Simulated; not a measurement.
The elements of this relaxed trial crystal are hidden behind letters.

```
lattice vectors (Å)
   1.9979    1.1535   13.2070
  -1.9979    1.1535   13.2070
   0.0000   -2.3069   13.2070
fractional positions
X 0.0000 0.0000 0.0000
Z 0.2515 0.2515 0.2515
Z 0.5000 0.5000 0.5000
Z 0.7485 0.7485 0.7485
Q 0.6299 0.6299 0.6299
Q 0.8762 0.8762 0.8762
Q 0.1238 0.1238 0.1238
Q 0.3701 0.3701 0.3701
```

The calculation used DFT PBE, scalar-relativistic, plane waves, PAW. Plane waves to 420 eV, a 12×12×12 mesh through Γ for the 8-atom cell and 0.10 eV Gaussian smearing; no spin polarisation.

* Space group: R-3m (No. 166)
* Conventional cell: a = 3.996 Å, c = 39.621 Å
* Volume per atom: 22.83 Å³
* Density: 6.51 g/cm³
* Formation energy: −0.08 eV/atom
* Gap on the 12×12×12 mesh of the 8-atom cell: 0 eV (a metal)

Energies are uncorrected and count from the elements' standard states at the same level.

**Question.** X is an s-block element of period 2, Z is a d-block element of period 4 and Q is a p-block element of period 5. Which elements are they?

**Answer.** X = Be, Z = Zn, Q = Te, so the formula is BeZn3Te4. Density times volume gives a mean mass of 6.51 × 22.83/1.6605 = 89.5 u per atom, and this set has 89.4 u. Be has 6 Te at 2.73 Å; Zn on a site of symmetry 3m is surrounded by 6 Te at 2.84–2.92 Å; Te on its first site is surrounded by 3 Be at 2.73 Å and 3 Zn at 2.92 Å; 2 more sites not described. Other sets within the hints have nearly the same mass, so mass alone doesn't settle it; this one was computed.

These runs have no spin–orbit coupling, which can matter for Te. A structure relaxed within its symmetry needn't be a true minimum. Another cell of BeZn3Te4 relaxed alike, in P-4m2, lies 0.34 eV/atom lower, so this cell isn't the stable form at this level.

Wall times with 8 atoms in the input, where recorded: PBE single point, 18 s; PBE cell relaxation (3 runs), 1.7 to 9.9 min each. They ran on one thread of Arm Neoverse V2. Launch command: `dft run input.yaml --threads 1 --pin off --max-ram 2560MiB --backend cpu --events-out ev --progress --plain --runs-dir out`. The times give a sense of scale, and aren't a controlled comparison. The hosts were shared with other jobs. The program was a development build.
